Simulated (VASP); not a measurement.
TiS:

```
Ti S
1.0
    -1.80433    3.12519    3.52187
     3.60866    0.00000    3.52187
     1.80433    3.12519    0.00000
Ti S
2 2
Direct
  0.00000 0.00000 0.00000
  0.50000 0.50000 0.50000
  0.08333 0.41667 0.25000
  0.58333 0.91667 0.75000
```

The cell comes from a database or a generator and needn't be the stable form of this composition.

Base run:

| Property | Result |
| --- | --- |
| Program | VASP 6.6.1 |
| Functional | r2SCAN |
| Potentials or basis | VASP PAW PBE potentials, release 64 (Ti_sv, S) |
| Cutoff | 520 eV |
| k mesh | 6 × 6 × 6 |
| Occupations | gaussian, width 0.05 eV |
| Spin | collinear spin, antiferromagnetic start |
| Starting moments | [1.0, -1.0, 0.0, 0.0] μB |
| Hubbard terms | Ti d U = 8 eV |

Its results: band gap on the k mesh 2.03 eV; pressure 2.4 GPa; net moment 0.00 μB per cell; site moments Ti +1.75, -1.75; S +0.00 μB; largest force 0.160 eV/Å.

Problem. The run is repeated on the same cell with these changes: hubbard terms from Ti d U = 8 eV to none; further incar settings from ALGO = Normal; EDIFF = 1e-06 to ALGO = Normal; EDIFF = 1e-06; NBANDS = 30. What comes out?

Solution. Band gap on the k mesh 0.22 eV; pressure -18.0 GPa; net moment 0.00 μB per cell; site moments Ti +1.13, -1.13; S +0.00 μB; largest force 0.004 eV/Å.

Caveats: the PAW data sets were made with another functional, which shifts forces and pressure a little (some runs); so large a pressure means that the cell lies far from this level's equilibrium, or that cutoff or potentials fall short (some runs); the potentials were made for another functional, which shifts forces and pressure (some runs).

A k mesh can miss the band edges.

Wall times with 4 atoms in the input: r2SCAN+U single point, 6.5 min; r2SCAN single point, 8.3 min. They ran on one MPI rank of Intel Xeon 6975P-C (Granite Rapids). Launch command: `mpirun -np 1 vasp_std > vasp.out`. This isn't a like-for-like benchmark. The hosts were shared, so the times are rough.
